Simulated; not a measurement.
A crystal relaxed with r2SCAN in a PAW code has space group Pmn2_1 (No. 31) and a = 4.000 Å, b = 8.186 Å, c = 5.705 Å.

```
atom  site       x       y       z
   B    2a  0.0000  0.6037  0.0061
  Sb    2a  0.5000  0.6019  0.7816
  Xx    2a  0.0000  0.1354  0.0017
  Sb    2a  0.5000  0.1546  0.7107
```

With r2SCAN the valence top lies at Γ and the conduction bottom at Γ–Z (0.31 of the way from Γ), 0.47 eV higher; the smallest vertical gap, at Γ, is 0.53 eV. The HSE06 gap is indirect, 0.82 eV (Γ to Γ–Z (0.31 of the way from Γ)), below the direct gap of 0.86 eV at Γ. Meshes: r2SCAN 6×4×4, HSE06 4×2×4.

Question: Which element is Xx?
A. Ga
B. Al
C. Tl
D. In

Answer: B. Xx is Al: AlBSb2 as one 8-atom ordering (Pmn2_1) on the zincblende lattice. B has 4 Sb at 2.30–2.37 Å; Sb has 3 B at 2.30–2.37 Å and 1 Al at 2.68 Å; Al has 4 Sb at 2.60–2.68 Å; Sb has 1 B at 2.30 Å and 3 Al at 2.60–2.66 Å.

(Calculated; spin-unpolarised; the phase may be known or hypothetical.)

Spin-orbit coupling is left out, which matters wherever the heavy atoms make up the band edges.

Where an edge lies off the special points, it is a point of the mesh or the k point where a search put PBE's edge or least direct gap, reused for the other functionals, whose own edges may lie a little apart.

The meshes of the hybrids are coarse, so their gaps aren't converged to the digits shown.

Run times: 6 timed runs behind this (inputs of 8 atoms) took 18 s to 2.8 min of wall time each (median 53 s), on 4 threads of Arm Neoverse V1. For example: r2SCAN single point, 18 s; PBE band structure, 23 s; PBE relaxation, 47 s; r2SCAN relaxation, 60 s; HSE06 single point, 2.8 min. Each time covers all that its run computed. The hosts were shared, and the program was a development build.
